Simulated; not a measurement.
**Screening candidate structures of BaHfRe₃B**

Level of theory: DFT PBE, scalar-relativistic, plane waves, PAW. The screen uses 420 eV, coarse Γ-centred meshes (up to 0.6 Å⁻¹ on the start cell), Gaussian smearing of 0.2 eV, tolerances of 0.08 eV/Å and 0.8 GPa and 16 steps at most, with the symmetry of each start kept. No spin polarisation. Energies are free energies per atom, good to about 0.1 eV/atom between metallic cells, end volumes are rough, and groups of ends are read at 0.1 Å.

The candidates are structure types from databases with the species swapped and random cells on Wyckoff sites, with guessed sizes.

```csv
#,made from,sites,V start (Å³/atom)
1,random sites (P4mm),"Ba 1a; Hf 1b; Re 2c, 1b; B 1a",21.8
2,random sites (P-4m2),"Ba 1d; Hf 1a; Re 2g, 1c; B 1b",22.6
3,random sites (P4/mmm),"Ba 1b; Hf 1d; Re 1a, 2h; B 1c",21.0
4,random sites (P4/mmm),"Ba 1b; Hf 1d; Re 2f, 1a; B 1c",21.8
5,random sites (P4mm),"Ba 1a; Hf 1b; Re 2c, 1b; B 1b",23.5
6,random sites (P4/mmm),"Ba 1c; Hf 1a; Re 2f, 1d; B 1b",22.9
7,LaAlCuNi3 cell (P-6m2),Ba 1e; Hf 1a; Re 3k; B 1c,19.5
8,random sites (P2/m),"Ba 1a; Hf 1h; Re 2n, 1g; B 1b",21.5
9,random sites (P-6m2),Ba 1a; Hf 1c; Re 3j; B 1f,23.2
10,random sites (P4/mmm),"Ba 1c; Hf 1d; Re 2e, 1b; B 1a",21.8
11,LaAlCuNi3 cell (P2/m),"Ba 1g; Hf 1b; Re 2m, 1e; B 1f",19.7
12,random sites (P-1),"Ba 1b; Hf 1g; Re 1d, 2i; B 1h",21.7
13,random sites (C2/m),"Ba 2a; Hf 2d; Re 4f, 2c; B 2b",21.4
14,random sites (P4/mmm),"Ba 1c; Hf 1d; Re 2g, 1a; B 1b",20.7
15,random sites (C2/m),"Ba 2b; Hf 2a; Re 4h, 2c; B 2d",22.1
16,random sites (P-6m2),Ba 1e; Hf 1d; Re 3j; B 1b,19.6
17,LaMnAlNi3 cell (P-6m2),Ba 1a; Hf 1c; Re 3k; B 1e,19.9
18,random sites (P3m1),"Ba 1a; Hf 1b; Re 1c, 1a, 1b; B 1c",20.5
19,YSiBRh3 cell (P-6m2),Ba 1a; Hf 1e; Re 3k; B 1c,19.7
20,random sites (P3m1),Ba 1a; Hf 1a; Re 3d; B 1c,21.0
```

Question: Rank the ends, and say which starts fall together.

Answer: The lowest end has space group P4mm (No. 99) and 19.3 Å³/atom; only candidate 1 reaches it. The lowest start before relaxing, candidate 11, ends close behind.

| # | E start (eV/atom) | E end (eV/atom) | end group | V end (Å³/atom) | finished | same end as |
| --- | --- | --- | --- | --- | --- | --- |
| 1 | 2.07 | 0.00 | P4mm | 19.3 | yes | - |
| 11 | 0.47 | 0.13 | P2/m | 19.2 | yes | - |
| 20 | 4.99 | 0.32 | P3m1 | 27.9 | yes | - |
| 19 | 0.65 | 0.34 | P-6m2 | 19.7 | yes | - |
| 16 | 6.90 | 0.43 | P-6m2 | 19.4 | stopped early | - |
| 7 | 0.58 | 0.46 | P-6m2 | 18.9 | yes | - |
| 17 | 0.58 | 0.46 | P-6m2 | 18.9 | yes | 7 |
| 5 | 1.84 | 0.49 | P4mm | 20.5 | yes | - |
| 18 | 3.16 | 0.56 | P3m1 | 18.9 | stopped early | - |
| 8 | 2.03 | 0.83 | P2/m | 20.1 | stopped early | - |
| 15 | 2.38 | 0.89 | C2/m | 19.8 | yes | - |
| 4 | 1.07 | 1.02 | P4/mmm | 20.6 | yes | - |
| 2 | 2.09 | 1.14 | P-4m2 | 20.0 | yes | - |
| 13 | 1.28 | 1.15 | C2/m | 24.1 | yes | - |
| 12 | 6.64 | 1.15 | P-1 | 22.1 | stopped early | - |
| 14 | 1.63 | 1.20 | P4/mmm | 20.5 | yes | - |
| 9 | 10.31 | 1.38 | P-6m2 | 21.3 | stopped early | - |
| 10 | 1.93 | 1.47 | P4/mmm | 23.2 | yes | - |
| 3 | 4.23 | 2.03 | P4/mmm | 19.3 | yes | - |
| 6 | 3.11 | 2.94 | P4/mmm | 22.4 | yes | - |

Energies count from the lowest end; groups are read at 0.1 Å. Cells stopped early, at the step cap or the time limit, are upper bounds. Ends are matched loosely, so a merged end can be a slightly distorted copy, and ends listed apart can be strained forms of one structure.

These runs have no spin–orbit coupling, which can matter for Hf and Re. The runs shown took about 16 CPU minutes on Intel(R) Xeon(R) 6975P-C (Granite Rapids), a shared host. Some structure types and database cells were kept out of the candidates from the start, so a known form may be missing.
